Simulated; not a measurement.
# Si₂WC₃ (P3m1) at 3 levels of theory

One geometry, relaxed with PBE; plane waves with PAW potentials, scalar-relativistic unless the row names spin-orbit coupling. No spin polarisation but for the spin–orbit row. Gaps are the least over mesh and band path; pressure is positive in compression.

```
Si W C
1.0
     3.01389    0.00000    0.00000
    -1.50694    2.61010    0.00000
     0.00000    0.00000    8.08897
Si W C
2 1 3
Direct
  0.00000 0.00000 0.89798
  0.33333 0.66667 0.58313
  0.00000 0.00000 0.20305
  0.33333 0.66667 0.00311
  0.00000 0.00000 0.67062
  0.33333 0.66667 0.35710
```

```
level  cutoff (eV)   k mesh  gap (eV)  pressure (GPa)
  PBE          420  12×12×4      0.76             0.0
```

Question: What comes out on the same cell with r2SCAN, PBE with spin-orbit coupling?

Answer:
```json
{"level": "r2SCAN", "cutoff (eV)": "500", "k mesh": "12×12×4", "gap (eV)": "0.93", "pressure (GPa)": "-3.4"}
{"level": "PBE with spin-orbit coupling", "cutoff (eV)": "420", "k mesh": "12×12×4", "gap (eV)": "0.65", "pressure (GPa)": "-0.1"}
```

Spin-orbit coupling matters for the bands of heavy elements and enters only rows that name it.

It was reached by relaxing an invented guess, and it needn't be the stable form of this composition.

Wall-clock times with 6 atoms in the input, where recorded: PBE cell relaxation (2 runs), 9.4 to 22 s each; PBE single point with spin-orbit coupling, 68 s; PBE single point, 83 s; r2SCAN single point, 1.7 min. They ran on one thread of Intel Xeon 6975P-C (Granite Rapids). Each time covers all that its run computed. The hosts were shared, so the times are rough. The program was a development build.
